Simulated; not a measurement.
# Al4As3N (ordering on wurtzite) by several functionals

All numbers come from an electronic-structure code. The cell comes from a prototype generator: it can be a known phase or a hypothetical one. No magnetic order is allowed.

Al4As3N, ordered on the wurtzite lattice (P3m1) with 8 atoms a cell, relaxed with r2SCAN. The symmetry is P3m1 (No. 156, trigonal); conventional cell a = 3.804 Å, c = 12.428 Å, 19.47 Å³ an atom. N is surrounded by 4 Al at 1.87–2.24 Å; As is surrounded by 4 Al at 2.38–2.45 Å; As is surrounded by 4 Al at 2.40–2.45 Å; As is surrounded by 4 Al at 2.38–2.44 Å; Al is surrounded by 1 N at 1.87 Å and 3 As at 2.40 Å; Al is surrounded by 4 As at 2.38–2.45 Å; Al is surrounded by 3 N at 2.24 Å and 1 As at 2.44 Å.

```
CELL_PARAMETERS angstrom
3.80435 0.00000 0.00000
-1.90218 3.29467 0.00000
0.00000 0.00000 12.42753
ATOMIC_POSITIONS crystal
N 0.66667 0.33333 0.99770
As 0.66667 0.33333 0.49929
As 0.33333 0.66667 0.77035
As 0.33333 0.66667 0.22840
Al 0.66667 0.33333 0.84732
Al 0.66667 0.33333 0.30179
Al 0.33333 0.66667 0.57321
Al 0.33333 0.66667 0.03195
```

Relaxed lattice by functional, symmetry kept:
```
functional   k mesh  a (Å)   c (Å)  volume (Å³/atom)
       PBE  12×12×2  3.837  12.536             19.97
    r2SCAN  12×12×2  3.804  12.428             19.47
```

On this one geometry the levels give:

| level | k mesh | gap (eV) | kind | edges | least direct gap (eV) | rough cost |
| --- | --- | --- | --- | --- | --- | --- |
| PBE | 12×12×2 | 0 | – | – | – | 50 core-seconds |
| PBE+SOC | 12×12×2 | 0.04 | indirect | A → Γ–A (0.20) | 0.12 | 4 core-minutes |
| r2SCAN | 12×12×2 | 0.21 | direct | Γ | 0.21 | 60 core-seconds |
| HSE06 | 6×6×2 | 0.46 | direct | Γ | 0.46 | 10 core-minutes |

All runs use a smearing of 0.02 eV.
Wave cutoffs: 420 eV, 500 eV (r2SCAN).
Points off the special ones are mesh points or PBE's searched band edges, reused at the other levels. Gaps under 0.1 eV (PBE+SOC) can't be told from a closed one: the bands may be in normal order or already inverted, which a gap's size doesn't show.
Costs come from shared machines and give only the order; PBE's includes the band path. The runs had 4 threads of Arm Neoverse V1, on a shared host.

The HSE06 gap is direct at Γ: 0.46 eV. The PBE+SOC gap is indirect, 0.04 eV (A to Γ–A (0.20 of the way from Γ)), below the direct gap of 0.12 eV at Γ–A (0.20 of the way from Γ). (With 0.02 eV of smearing so small a gap leaves both edges partly filled, and it could close between the points sampled.)

The levels disagree on the kind of gap: direct with r2SCAN, HSE06; indirect with PBE+SOC; zero gap with PBE.

Only the levels marked +SOC include spin-orbit coupling.

The meshes of the hybrids are coarse, so their gaps aren't converged to the digits shown.
